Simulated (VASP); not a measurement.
# MgI2 in VASP: density of states with PBE+D3(BJ)

Aim: the density of states of MgI2 with PBE+D3(BJ).

All numbers are computed with VASP 6.6.1; they aren't measurements. Logs are shortened: lines on timing, memory, paths and dates and some standing lists are left out, and cuts for length are marked.

## 1. Starting point

The cell holds a slab with vacuum, 3 atoms: a = 4.039 Å, b = 4.039 Å, c = 32.000 Å, α = 90.00°, β = 90.00°, γ = 120.00°.

The cell was built by a generator and needn't be a form met in nature.

## 2. Density of states, PBE+D3(BJ)

Input file POSCAR:

```
MgI2
1.0
    4.0390248885      0.0000000000      0.0000000000
   -2.0195124442      3.4978981599      0.0000000000
    0.0000000000      0.0000000000     32.0000000000
Mg I
1 2
Direct
    0.0000000000      0.0000000000      0.5000000000
    0.3333333333      0.6666666667      0.5576169617
    0.3333333333      0.6666666667      0.4423830383
```

Input file INCAR.step1:

```
SYSTEM = MgI2
PREC = Accurate
ENCUT = 520
EDIFF = 1E-6
ISMEAR = 0
SIGMA = 0.02
LREAL = .FALSE.
LASPH = .TRUE.
NELM = 100
ALGO = Fast
ISIF = 2
LWAVE = .FALSE.
LCHARG = .TRUE.
LDIPOL = .TRUE.
IDIPOL = 3
DIPOL = 0.5 0.5 0.500
GGA = PE
IVDW = 12
NBANDS = 15
```

Input file KPOINTS.step1:

```
Automatic mesh
0
G
  6 6 1
  0 0 0
```

Input file INCAR.step2:

```
SYSTEM = MgI2
PREC = Accurate
ENCUT = 520
EDIFF = 1E-6
ISMEAR = -5
SIGMA = 0.02
LREAL = .FALSE.
LASPH = .TRUE.
NELM = 100
ALGO = Fast
ISIF = 2
LWAVE = .FALSE.
LCHARG = .FALSE.
LDIPOL = .TRUE.
IDIPOL = 3
DIPOL = 0.5 0.5 0.500
GGA = PE
IVDW = 12
LORBIT = 11
NBANDS = 15
NEDOS = 1001
ICHARG = 11
```

Input file KPOINTS.step2:

```
Automatic mesh
0
G
  9 9 1
  0 0 0
```

Potentials or basis: VASP PAW PBE potentials, release 64 (Mg, I).

Command:

```console
cat potpaw_PBE.64/Mg/POTCAR potpaw_PBE.64/I/POTCAR > POTCAR
cp INCAR.step1 INCAR
cp KPOINTS.step1 KPOINTS
mpirun -np 1 vasp_std > vasp.out
cp INCAR.step2 INCAR
cp KPOINTS.step2 KPOINTS
mpirun -np 1 vasp_std > vasp.out
```

OUTCAR:

```text
SYSTEM = MgI2
   PREC = Accurate
   ENCUT = 520
   EDIFF = 1E-6
   ISMEAR = -5
   LREAL = .FALSE.
   LASPH = .TRUE.
   NELM = 100
   ISIF = 2
   GGA = PE
   IVDW = 12
   LORBIT = 11
   ICHARG = 11
 IVDW          = 12

 ion  position               nearest neighbor table
   1  0.000  0.000  0.500-   2 2.97   3 2.97   2 2.97   3 2.97   2 2.97   3 2.97
   2  0.333  0.667  0.558-   1 2.97   1 2.97   1 2.97
   3  0.333  0.667  0.442-   1 2.97   1 2.97   1 2.97

  LATTYP: Found a hexagonal cell.
 ALAT       =     4.0390248885
 C/A-ratio  =     7.9227043367

  Lattice vectors:

 A1 = (   4.0390248885,   0.0000000000,   0.0000000000)
 A2 = (  -2.0195124442,   3.4978981599,   0.0000000000)
 A3 = (   0.0000000000,   0.0000000000,  32.0000000000)

Analysis of symmetry for initial positions (statically):
=====================================================================
 Subroutine PRICEL returns:
 Original cell was already a primitive cell.

 Routine SETGRP: Setting up the symmetry group for a
 hexagonal supercell.

 Subroutine GETGRP returns: Found 12 space group operations
 (whereof 12 operations were pure point group operations)
 out of a pool of 24 trial point group operations.

The static configuration has the point symmetry D_3h.

Analysis of symmetry for dynamics (positions and initial velocities):
=====================================================================
 Subroutine PRICEL returns:
 Original cell was already a primitive cell.

 Routine SETGRP: Setting up the symmetry group for a
 hexagonal supercell.

 Subroutine GETGRP returns: Found 12 space group operations
 (whereof 12 operations were pure point group operations)
 out of a pool of 24 trial point group operations.

The dynamic configuration has the point symmetry D_3h.

 Subroutine INISYM returns: Found 12 space group operations
 (whereof 12 operations are pure point group operations),
 and found     1 'primitive' translations

----------------------------------------------------------------------------------------

                                     Primitive cell

  volume of cell :     452.0991

  direct lattice vectors                    reciprocal lattice vectors
     4.039024889  0.000000000  0.000000000     0.247584511  0.142942984  0.000000000
    -2.019512444  3.497898160  0.000000000     0.000000000  0.285885968  0.000000000
     0.000000000  0.000000000 32.000000000     0.000000000  0.000000000  0.031250000

  length of vectors
     4.039024889  4.039024888 32.000000000     0.285885968  0.285885968  0.031250000

  position of ions in fractional coordinates (direct lattice)
     0.000000000  0.000000000  0.500000000
     0.333333333  0.666666667  0.557616962
     0.333333333  0.666666667  0.442383038

  ion indices of the primitive-cell ions
   primitive index   ion index
                 1           1
                 2           2
                 3           3

----------------------------------------------------------------------------------------

 KPOINTS: Automatic mesh

Automatic generation of k-mesh.
 Grid dimensions read from file:
 generate k-points for:    9    9    1

 Generating k-lattice:

  Cartesian coordinates                     Fractional coordinates (reciprocal lattice)
     0.027509390  0.015882554  0.000000000     0.111111111 -0.000000000  0.000000000
     0.000000000  0.031765108  0.000000000     0.000000000  0.111111111  0.000000000
     0.000000000  0.000000000  0.031250000     0.000000000  0.000000000  1.000000000

  Length of vectors
     0.031765108  0.031765108  0.031250000

  Shift w.r.t. Gamma in fractional coordinates (k-lattice)
     0.000000000  0.000000000  0.000000000

 TETIRR: Found     43 inequivalent tetrahedra from      486

 Subroutine IBZKPT returns following result:
 ===========================================

 Found     12 irreducible k-points:

 Following reciprocal coordinates:
            Coordinates               Weight
  0.000000  0.000000  0.000000      1.000000
  0.111111  0.000000  0.000000      6.000000
  0.222222 -0.000000  0.000000      6.000000
  0.333333  0.000000  0.000000      6.000000
  0.444444 -0.000000  0.000000      6.000000
  0.111111  0.111111  0.000000      6.000000
  0.222222  0.111111  0.000000     12.000000
  0.333333  0.111111  0.000000     12.000000
  0.444444  0.111111  0.000000      6.000000
  0.222222  0.222222  0.000000      6.000000
  0.333333  0.222222  0.000000     12.000000
  0.333333  0.333333  0.000000      2.000000
   k-points           NKPTS =     12   k-points in BZ     NKDIM =     12   number of bands    NBANDS=     15
   number of dos      NEDOS =   1001   number of ions     NIONS =      3
   total plane-waves  NPLWV = 216000
   dimension x,y,z NGX =    30 NGY =   30 NGZ =  240
   dimension x,y,z NGXF=    60 NGYF=   60 NGZF=  480
   ions per type =               1   2
   NGX,Y,Z   is equivalent  to a cutoff of  12.35, 12.35, 12.47 a.u.
   NGXF,Y,Z  is equivalent  to a cutoff of  24.70, 24.70, 24.94 a.u.
 SYSTEM =  MgI2
   PREC   = accura    normal or accurate (medium, high low for compatibility)
   ISTART =      0    job   : 0-new  1-cont  2-samecut
   ICHARG =     11    charge: 1-file 2-atom 10-const
   ISPIN  =      1    spin polarized calculation?
   LNONCOLLINEAR =      F non collinear calculations
   LSORBIT =      F    spin-orbit coupling
   LASPH  =      T    aspherical Exc in radial PAW
   ENCUT  =  520.0 eV  38.22 Ry    6.18 a.u.   7.51  7.51 59.50*2*pi/ulx,y,z
   NELM   =    100;   NELMIN=  2; NELMDL=  0     # of ELM steps
   EDIFF  = 0.1E-05   stopping-criterion for ELM
   LREAL  =      F    real-space projection
   EDIFFG = 0.1E-04   stopping-criterion for IOM
   NSW    =      0    number of steps for IOM
   IBRION =     -1    ionic relax: 0-MD 1-quasi-New 2-CG
   NFREE  =      0    steps in history (QN), initial steepest desc. (CG)
   ISIF   =      2    stress and relaxation
   ISYM   =      2    0-nonsym 1-usesym 2-fastsym
   POTIM  = 0.5000    time-step for ionic-motion
   TEBEG  =    0.0;   TEEND  =   0.0 temperature during run
   PSTRESS=    0.0 pullay stress
   NELECT =      16.0000    total number of electrons
   NUPDOWN=      -1.0000    fix difference up-down
   EMIN   =  10.00;   EMAX   =-10.00  energy-range for DOS
   EFERMI =   0.00;   METHOD = LEGACY
   ISMEAR =    -5;   SIGMA  =   0.02  broadening in eV -4-tet -1-fermi 0-gaus
   EFERMI_NEDOS =   21; number of points for ismear=-14 and -15
   IALGO  =     68    algorithm
   IMIX   =      4    mixing-type and parameters
     AMIX     =   0.40;   BMIX     =  1.00
     AMIX_MAG =   1.60;   BMIX_MAG =  1.00
  volume/ion in A,a.u.               =     150.70      1016.97
  Fermi-wavevector in a.u.,A,eV,Ry     =   0.537490  1.015709  3.930660  0.288895
  Thomas-Fermi vector in A             =   1.563288
   LORBIT       =     11    0 simple, 1 ext, 2 COOP (PROOUT), +10 PAW based schemes
   GGA     = PE    functional components
   LHFCALC =     F    Hartree Fock is set to
   AEXX    =    0.0000 exact exchange contribution
   IVDW    =    12    specifies the selected vdW correction
   LEPSILON=     F    determine dielectric tensor
   LRPA    =     F    only Hartree local field effects (RPA)
 non-spin polarized calculation
 RMM-DIIS sequential band-by-band and
 Fermi weights with tetrahedron method with Bloechl corrections
  energy-cutoff  :      520.00
  volume of cell :      452.10
 maximum number of plane-waves:     12249
 NGX is ok and might be reduce to    30

 number of electron      15.9999998 magnetization

 dipolmoment           0.000000      0.000000      0.000000 electrons x Angstroem

 Free energy of the ion-electron system (eV)
  ---------------------------------------------------
  ext. energy  EPLUGINS =         0.00000000
  ---------------------------------------------------
  free energy    TOTEN  =        -7.24532183 eV

  energy without entropy =       -7.24532183  energy(sigma->0) =       -7.24532183

 E-fermi :  -4.0409     XC(G=0):  -2.1668

 val. band max:       -4.0412119414   @ k =   0.0000   0.0000   0.0000
 cond. band min:      -1.0632682069   @ k =   0.4444  -0.0000   0.0000
 fundamental gap:      2.9779437346
 Fermi energy:        -4.0408565735

 k-point     1 :       0.0000    0.0000    0.0000
  band No.  band energies     occupation
      1     -16.3408      2.00000
      2     -15.8657      2.00000
      3      -7.7897      2.00000
      4      -5.2773      2.00000
      5      -4.4956      2.00000
      6      -4.4956      2.00000
      7      -4.0412      2.00000
      8      -4.0412      2.00000
      9      -0.9418      0.00000
     10       1.0863      0.00000
     11       1.3990      0.00000
     12       1.8814      0.00000
     13       2.0142      0.00000
     14       2.3813      0.00000
     15       2.5164      0.00000
[... 181 lines left out ...]
 k-point    12 :       0.3333    0.3333    0.0000
  band No.  band energies     occupation
      1     -15.6333      2.00000
      2     -15.2470      2.00000
      3      -7.4417      2.00000
      4      -6.9605      2.00000
      5      -6.5382      2.00000
      6      -6.5055      2.00000
      7      -6.1942      2.00000
      8      -4.4866      2.00000
      9      -0.4911      0.00000
     10      -0.0911      0.00000
     11       3.1354      0.00000
     12       3.3413      0.00000
     13       3.7050      0.00000
     14       4.0688      0.00000
     15       4.1028      0.00000

------------------------ aborting loop because EDIFF is reached ----------------------------------------

 vacuum level on the upper side and lower side of the slab       (xc-potential included)        -0.008        -0.008

 Edisp (eV)   -0.70518

 E8    (eV) :    -0.3310

  FORCE on cell =-STRESS in cart. coord.  units (eV):
  Direction    XX          YY          ZZ          XY          YZ          ZX
  --------------------------------------------------------------------------------------
  -------------------------------------------------------------------------------------
  Total      -0.07203    -0.07203    -0.04555    -0.00000     0.00000    -0.00000
  in kB      -0.25525    -0.25525    -0.16141    -0.00000     0.00000    -0.00000
  external pressure =       -0.22 kB  Pullay stress =        0.00 kB

 VOLUME and BASIS-vectors are now :
 -----------------------------------------------------------------------------
  energy-cutoff  :      520.00
  volume of cell :      452.10
      direct lattice vectors                 reciprocal lattice vectors
     4.039024889  0.000000000  0.000000000     0.247584511  0.142942984  0.000000000
    -2.019512444  3.497898160  0.000000000     0.000000000  0.285885968  0.000000000
     0.000000000  0.000000000 32.000000000     0.000000000  0.000000000  0.031250000

 POSITION                                       TOTAL-FORCE (eV/Angst)
 -----------------------------------------------------------------------------------
      0.00000      0.00000     16.00000         0.000000     -0.000000      0.000000
     -0.00000      2.33193     17.84374         0.000000      0.000000     -0.007221
     -0.00000      2.33193     14.15626        -0.000000     -0.000000      0.007221
 -----------------------------------------------------------------------------------
    total drift:                                0.000258     -0.000149     -0.000000

  FREE ENERGIE OF THE ION-ELECTRON SYSTEM (eV)
  ---------------------------------------------------
  free  energy   TOTEN  =        -7.9505034182 eV

  energy  without entropy=       -7.9505034182  energy(sigma->0) =       -7.95050342

 vacuum level on the upper side and lower side of the slab         1.970         1.970

 total charge

# of ion       s       p       d       tot
------------------------------------------
    1        0.137   0.103   0.025   0.265
    2        1.510   2.810   0.014   4.334
    3        1.510   2.810   0.014   4.334
--------------------------------------------------
tot          3.157   5.724   0.053   8.933
```

It took 2.4 min on 1 thread of Intel Xeon Platinum 8488C (Sapphire Rapids), shared host; peak memory 0.48 GiB.

What came out:

| Quantity | Value |
| --- | --- |
| Valence electrons inside the program's atomic spheres | Mg 0.27; I 4.33 |
| Dispersion energy per atom | -0.235 eV |

States per cell in windows of 1 eV (zero at the valence-band top; states under -8 eV left out):
```csv
from (eV),total,I2_p,I3_p,Mg1_p,Mg1_s,I2_d,I3_d
-8.0,0.00,0.00,0.00,0.00,0.00,0.00,0.00
-7.0,0.00,0.00,0.00,0.00,0.00,0.00,0.00
-6.0,0.00,0.00,0.00,0.00,0.00,0.00,0.00
-5.0,0.00,0.00,0.00,0.00,0.00,0.00,0.00
-4.0,1.91,0.31,0.31,0.01,0.11,0.00,0.00
-3.0,3.76,0.80,0.80,0.05,0.01,0.00,0.00
-2.0,2.87,0.71,0.71,0.03,0.01,0.00,0.00
-1.0,3.71,1.05,1.05,0.01,0.00,0.00,0.00
0.0,0.00,0.00,0.00,0.00,0.00,0.00,0.00
1.0,0.00,0.00,0.00,0.00,0.00,0.00,0.00
2.0,0.00,0.00,0.00,0.00,0.00,0.00,0.00
3.0,2.12,0.17,0.17,0.01,0.30,0.04,0.04
4.0,1.42,0.07,0.07,0.06,0.05,0.04,0.04
5.0,1.90,0.03,0.03,0.07,0.01,0.06,0.06
6.0,5.21,0.09,0.09,0.24,0.01,0.18,0.18
7.0,2.46,0.04,0.04,0.05,0.00,0.10,0.10
```

The run has no spin-orbit coupling, so splittings on I are missing.
